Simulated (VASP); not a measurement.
**NaF: relaxation of the atoms with PBE+D3(BJ)**

NaF, a slab with vacuum:

```
Na F
1.0
     3.27065    0.00000    0.00000
     0.00000    3.27065    0.00000
     0.00000    0.00000   25.56350
Na F
6 6
Direct
  0.00000 0.00000 0.27383
  0.50000 0.50000 0.36430
  0.00000 0.00000 0.45477
  0.50000 0.50000 0.54523
  0.00000 0.00000 0.63570
  0.50000 0.50000 0.72617
  0.50000 0.50000 0.27383
  0.00000 0.00000 0.36430
  0.50000 0.50000 0.45477
  0.00000 0.00000 0.54523
  0.50000 0.50000 0.63570
  0.00000 0.00000 0.72617
```

The cell was built by a generator and needn't be a form met in nature.

```yaml
Program: VASP 6.6.1
Task: relaxation of the atoms
Functional: PBE
Dispersion: D3(BJ)
Potentials_or_basis: VASP PAW PBE potentials, release 64 (Na_pv, F)
Cutoff: 520 eV
k_mesh: 8 × 8 × 1
Occupations: gaussian, width 0.03 eV
Spin: no spin polarisation
Dipole_correction: yes
Further_INCAR_settings: ALGO = Normal; EDIFF = 1e-06; IBRION = 2; EDIFFG = -0.01; NSW = 90
```

```json
{
  "Energy gained by relaxing": "0.4 meV/atom",
  "Ionic steps": "15",
  "Largest force after relaxing": "0.009 eV/Å",
  "Band gap on the k mesh": "5.76 eV, direct",
  "Dispersion energy per atom": "-0.145 eV"
}
```

Forces in eV/Å, atoms in the order of the input:
```
Na   0.000  0.000  0.004
Na   0.000  0.000 -0.008
Na   0.000  0.000  0.001
Na   0.000  0.000 -0.001
Na   0.000  0.000  0.008
Na   0.000  0.000 -0.004
F    0.000  0.000  0.000
F    0.000  0.000 -0.002
F    0.000  0.000 -0.009
F    0.000  0.000  0.009
F    0.000  0.000  0.002
F    0.000  0.000  0.000
```

Step by step:
```
step  energy change (eV)  largest force (eV/Å)  pressure (GPa)
   1              0.0000                0.1363           -0.27
   2             -0.0020                0.0948           -0.28
   3             -0.0034                0.0339           -0.29
   4             -0.0037                0.0222           -0.29
   5             -0.0039                0.0198           -0.30
   6             -0.0039                0.0197           -0.30
   7             -0.0040                0.0158           -0.31
   8             -0.0042                0.0172           -0.33
   9             -0.0040                0.0480           -0.37
  10             -0.0043                0.0235           -0.34
  11             -0.0044                0.0187           -0.35
  12             -0.0046                0.0106           -0.37
  13             -0.0047                0.0289           -0.42
  14             -0.0047                0.0194           -0.39
  15             -0.0049                0.0087           -0.41
```

Final structure:
```xyz
12
Lattice="3.2707 0.0000 0.0000 0.0000 3.2707 0.0000 0.0000 0.0000 25.5635" Properties=species:S:1:pos:R:3 pbc="T T T"
Na    3.2707    0.0000    6.9797
Na    1.6353    1.6353    9.3003
Na    3.2707    3.2707   11.6225
Na    1.6353    1.6353   13.9410
Na    3.2707    3.2707   16.2632
Na    1.6353    1.6353   18.5838
F     1.6353    1.6353    6.9507
F     0.0000    0.0000    9.3002
F     1.6353    1.6353   11.6229
F     0.0000    0.0000   13.9406
F     1.6353    1.6353   16.2633
F     3.2707    3.2707   18.6128
```

Levels at points of the mesh, in eV from the valence-band top:
| k point | band 39 | band 40 | band 41 | band 42 | band 43 | band 44 | band 45 | band 46 |
| --- | --- | --- | --- | --- | --- | --- | --- | --- |
| (0.00, 0.00, 0.00) | 0.00 | 0.00 | 0.00 | 0.00 | 5.76 | 5.83 | 6.60 | 7.24 |
| (0.50, 0.00, 0.00) | -0.21 | -0.21 | -0.08 | -0.08 | 9.21 | 9.21 | 9.50 | 9.50 |
| (0.50, 0.50, 0.00) | -0.50 | -0.50 | -0.15 | -0.15 | 12.00 | 12.00 | 12.59 | 12.59 |

Wall time 13 min on 4 MPI ranks on AMD EPYC 7R43 64-Core Processor (Zen 3), with other jobs on the host, peak memory 0.42 GiB a rank.

Expect the measured gap to be larger: semilocal functionals such as PBE lack the derivative discontinuity.
